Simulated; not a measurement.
Theory: DFT PBE, scalar-relativistic, plane waves, PAW. Settings: cutoff 420 eV, Γ-centred meshes spaced at most about 0.3 Å⁻¹, and about 0.25 Å⁻¹ or finer for metals (2π included), Gaussian smearing. No spin polarisation in the final relaxations.

Temperature and zero-point effects are left out. All come from trial cells, and lower structures may exist.

Question: Which of these relaxed structures of HfTi3N4 is the lowest in energy?
A.

```cif
data_structure
_symmetry_space_group_name_H-M 'P-6m2'
_symmetry_Int_Tables_number 187
_cell_length_a 3.0021
_cell_length_b 3.0021
_cell_length_c 10.4181
_cell_angle_alpha 90.000
_cell_angle_beta 90.000
_cell_angle_gamma 120.000
_cell_volume 81.32
loop_
_atom_site_label
_atom_site_type_symbol
_atom_site_symmetry_multiplicity
_atom_site_Wyckoff_symbol
_atom_site_fract_x
_atom_site_fract_y
_atom_site_fract_z
_atom_site_occupancy
Hf1 Hf 1 f 0.66667 0.33333 0.50000 1
Ti1 Ti 1 e 0.66667 0.33333 0.00000 1
Ti2 Ti 2 h 0.33333 0.66667 0.75637 1
N1 N 2 g 0.00000 0.00000 0.63333 1
N2 N 2 g 0.00000 0.00000 0.12221 1
```

B.

```cif
data_structure
_symmetry_space_group_name_H-M 'P4/mmm'
_symmetry_Int_Tables_number 123
_cell_length_a 3.0738
_cell_length_b 3.0738
_cell_length_c 8.6757
_cell_angle_alpha 90.000
_cell_angle_beta 90.000
_cell_angle_gamma 90.000
_cell_volume 81.97
loop_
_atom_site_label
_atom_site_type_symbol
_atom_site_symmetry_multiplicity
_atom_site_Wyckoff_symbol
_atom_site_fract_x
_atom_site_fract_y
_atom_site_fract_z
_atom_site_occupancy
Hf1 Hf 1 b 0.00000 0.00000 0.50000 1
Ti1 Ti 1 a 0.00000 0.00000 0.00000 1
Ti2 Ti 2 h 0.50000 0.50000 0.23626 1
N1 N 2 g 0.00000 0.00000 0.24421 1
N2 N 1 d 0.50000 0.50000 0.50000 1
N3 N 1 c 0.50000 0.50000 0.00000 1
```

Answer: B. It has Hf and Ti ordered on rock salt sites, space group P4/mmm (No. 123); the next, A, with space group P-6m2 (No. 187), lies 100 meV/atom higher. Counting N atoms around Hf and Ti (those within 1.25 times the shortest such distance or 1.15 times the sum of covalent radii, 1.27 where that leaves under three), the lowest and the next both have Hf 6, Ti 6.

Spin–orbit coupling, which can matter for Hf, is left out. Cells relaxed within their symmetry can be saddle points. Some types were kept out of the candidates beforehand, so the set may lack a known form.

Of two of the runs behind this (PBE cell relaxation; inputs of 8 atoms), the shorter took 4.1 min of wall time and the longer 4.9 min, on one thread of Intel Xeon at 2.5 GHz (Skylake/Cascade Lake). Launch command: `dft run input.yaml --threads 1 --pin off --max-ram 2560MiB --backend cpu --events-out ev --progress --plain --runs-dir out`. The hosts were shared, so the times are rough. The program was a development build.
